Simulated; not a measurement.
**KI: a single-point run**

Aim: a sound single-point run of KI. The structure is shown as the input types it. The cell is built on a prototype (zincblende) and needn't be the phase found in nature.

Method: density functional or hybrid calculation with the settings of its input, plane waves (as first typed).

4 further runs of the same task are left out: 1 for a known fault of the program, 3 that didn't finish.

## Step 1: Starting point

The structure is cubic, space group F-43m (No. 216). Conventional cell: a = 7.932 Å, b = 7.932 Å, c = 7.932 Å, α = 90.00°, β = 90.00°, γ = 90.00°. K (site symmetry -43m) is surrounded by 4 I at 3.43 Å. I (site symmetry -43m) has 4 K at 3.43 Å as nearest neighbours.

As a file:

```xyz
2
Lattice="0.0000 3.9659 3.9659 3.9659 0.0000 3.9659 3.9659 3.9659 0.0000" Properties=species:S:1:pos:R:3 pbc="T T T"
K     0.0000    0.0000    0.0000
I     1.9829    1.9829    1.9829
```

## Step 2: Input and run

input.yaml

```yaml
crystal:
  lattice:
    - [0.0, 3.96589425, 3.96589425]
    - [3.96589425, 0.0, 3.96589425]
    - [3.96589425, 3.96589425, 0.0]
  atoms:
    - { symbol: K, position: [0.0, 0.0, 0.0] }
    - { symbol: I, position: [0.25, 0.25, 0.25] }
kpoints:
  mp_grid: { grid: [4, 4, 4] }
hamiltonian:
  xc: hse06
scf:
  occupations: { method: fixed }
  n_extra_bands: 4
  max_iter: 80
output:
  forces: true
  stress: true
  eigenvalues: true
basis:
  ecutwfc: 120
```

Command:

```bash
$ dft run input.yaml --threads 4 --pin off --max-ram 3686MiB --backend cpu --events-out ev --progress --plain --runs-dir out
```

What happens when this is run?

This run ends as converged, with warnings (cutoff below recommended, stress exchange threshold loose, stress scf threshold loose). Its log warns: «basis.ecutwfc = 120 eV is below the records' recommended 420 eV ...»

In the input, basis.ecutwfc is 120. With so few plane waves the basis is incomplete by a wide margin. The potentials' recommended cutoff is 420 eV.

To check: delete basis.ecutwfc (the default then holds).

Of two timed runs behind this (inputs of 2 atoms), the shorter needed 3.3 s of wall time and the longer 15 s, on 4 threads (processor not recorded). For example: HSE06 single point, 15 s. The program was a development build.
